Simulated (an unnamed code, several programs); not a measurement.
BeZnSe2, ordered on the wurtzite lattice (P3m1) with 4 atoms a cell, relaxed with r2SCAN in the unnamed code (plane waves, PAW): space group P3m1 (No. 156), trigonal; a = 3.819 Å, c = 6.322 Å in the conventional setting, 19.96 Å³ an atom. Be has 4 Se at 2.23–2.31 Å; Zn has 4 Se at 2.40–2.44 Å; Se has 1 Be at 2.23 Å and 3 Zn at 2.40 Å; Se has 3 Be at 2.31 Å and 1 Zn at 2.44 Å. The cell was then scaled with its shape and fractional coordinates held, which makes it stiffer than a relaxed compression. These are computed values for a spin-unpolarised cell that may be hypothetical; none is a measurement.

```tsv
V (Å³/atom)	E (meV/atom)
18.762	18.19
19.959	0.00
20.558	3.79
21.157	14.53
```

(1) Pass a cubic E = c₀ + c₁u + c₂u² + c₃u³, with u = V − 20.109 Å³, through these points.

(2) Where is the minimum, and what bulk modulus follows?

(3) Predict the energy and the pressure at the withheld volume, 19.360 Å³.

Results:

(1) c₀ = 0.23, c₁ = +3.195, c₂ = 10.978, c₃ = -0.9600 (meV and Å³).

(2) dE/du = 0 at u = -0.143, so V₀ = 19.97 Å³. B = V₀ d²E/dV² = 19.97 × (2c₂ + 6c₃u) = 19.97 × 22.779 = 455 meV/Å³, and 1 meV/Å³ is 0.16022 GPa: 73 GPa. A third-order Birch-Murnaghan fit to all five points gives 19.96 Å³ and 72 GPa.

(3) With u = -0.749: E ≈ 4.40 meV and P = −dE/dV ≈ +2.38 GPa. The run gives 4.34 meV and, from its stress, +2.37 GPa.

Run times: 5 of the runs behind this (r2SCAN single point; inputs of 4 atoms) took 5.2 to 5.9 s of wall time each (median 5.7 s), on 2 threads of Arm Neoverse V2. Launch command: `dft run input.yaml --threads 2 --pin off --max-ram 2764MiB --backend cpu --events-out ev --progress --plain --runs-dir out`. The hosts were shared, so the times are rough. The unnamed code was a development build.
